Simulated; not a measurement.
# Charge transition levels of V started on an In site in bixbyite In2O3 (first site at 0.534, 0.500, 0.250 in fractions of the cell)

Supercell of 80 atoms (a = 10.161 Å, b = 10.161 Å, c = 10.161 Å, α = 90.00°, β = 90.00°, γ = 90.00°), the single k point (¼, ¼, ¼) without its symmetry partners, the program with PAW and plane waves, without spin–orbit coupling. Each charge state was relaxed with PBEsol; other functionals are single points on PBEsol atoms; where several starts ran, each row takes the lowest. The valence top and gap of the host come from its small cell on a dense mesh, with the band extrema sought between the mesh points, lined up by the mean potential. Energies hold the monopole and alignment terms (assumed dielectric constant 9) and put the Fermi level at the host's valence top.

PBEsol (host gap 1.04 eV):

```tsv
charge	energy less that of q = +2 (eV)	moment (μB)	nearest atoms to the placed atom or the middle of the vacant sites (Å)
+2	0.000	0 (no spin)	O 1.79, O 1.79, O 1.82, O 1.82, O 2.26, O 2.26
+1*	1.401	1.0	O 1.87, O 1.88, O 1.91, O 1.93, O 2.16, O 2.17
−1*	5.510	1.0	O 1.89, O 1.98, O 1.98, O 2.01, O 2.06, O 2.12
```

Where do the PBEsol transition levels lie? A level (q/q′) is [E(q′) − E(q)]/(q − q′).

Among the charges computed, from the valence top: (+2/+1) at 1.40 eV (with a starred state), above the gap; (+1/−1) at 2.05 eV (with a starred state), above the gap, across charges that are missing here (it is a level only if those are never the lowest).

r²SCAN (host gap 1.65 eV):

| charge | energy less that of q = +2 (eV) | moment (μB) | nearest atoms to the placed atom or the middle of the vacant sites (Å) |
| --- | --- | --- | --- |
| +2 | 0.000 | 0 (no spin) | O 1.79, O 1.79, O 1.82, O 1.82, O 2.26, O 2.26 |
| +1 | 1.230 | 1.0 | O 1.87, O 1.88, O 1.91, O 1.93, O 2.16, O 2.17 |
| −1* | 6.166 | 1.1 | O 1.89, O 1.98, O 1.98, O 2.01, O 2.06, O 2.12 |

Where do the r²SCAN transition levels lie? A level (q/q′) is [E(q′) − E(q)]/(q − q′).

Among the charges computed, from the valence top: (+2/+1) at 1.23 eV; (+1/−1) at 2.47 eV (with a starred state), above the gap, across charges that are missing here (it is a level only if those are never the lowest).

* the charge sits partly or wholly in a band of the host, so this cell can't place a level with this state, and a match or miss with it says little.

A level within a few tenths of an eV of an edge may be shallow, or near the edge only because that functional's gap is too small. A cell of this size at one k point can't place a shallow carrier.

Semilocal functionals tend to spread a hole or an electron that a hybrid traps.

The alignment term reaches 0.32 eV here, and the levels are uncertain by a good part of that.

By PBEsol the host's top filled band at this k point lies 0.03 eV below the valence top and its lowest empty band 1.07 eV above the conduction edge. By r²SCAN the host's top filled band at this k point lies 0.03 eV below the valence top and its lowest empty band 1.01 eV above the conduction edge. A charge in those bands shifts the levels by as much, and the point-charge term doesn't apply to it.

A level outside the gap means that one of its two charge states isn't stable for a Fermi level in the gap, in this cell.

In r²SCAN, vanadium on the indium site has a (+2/+1) level at 1.23 eV, in the upper part of the gap. By electron count this is the V⁵⁺/V⁴⁺ couple, d⁰ to d¹, and the moment of 1.0 μB in the +1 state fits a single 3d electron. The +2 geometry, with four short V–O bonds and two long, weak contacts at 2.26 Å, is typical of a small d⁰ cation in a site sized for indium: empty 3d orbitals take up O 2p charge and favour off-centre bonding. An electron added to the V–O π* orbitals should weaken that preference, which suggests why the oxygen shell is more even in the +1 state.

The −1 state is no evidence for V²⁺, since high-spin d³ would carry three unpaired electrons. The isovalent V³⁺ state, d² and neutral on this site, was not computed, so the results don't show whether vanadium would donate electrons at all in n-type In₂O₃.

Wall time of the runs, where recorded: PBEsol single point (5 runs), 1.6 to 18 s each on 7 to 8 threads, plus one NVIDIA GB300 GPU for 4 of the runs; r2SCAN single point (8 runs), 1.5 to 32 s each on 4 to 8 threads, plus one NVIDIA GB300 or H100 GPU for 7 of the runs; PBEsol relaxation (3 runs, 80 atoms), 14 to 31 s each on one NVIDIA H100 GPU, with 4 threads. They ran on 4 to 8 threads of AMD EPYC 7R13 or Arm Neoverse V2, plus one NVIDIA GB300 or H100 GPU for 14 of the runs. The times give a sense of scale, and aren't a controlled comparison. The machines were shared, and the program was a development build.
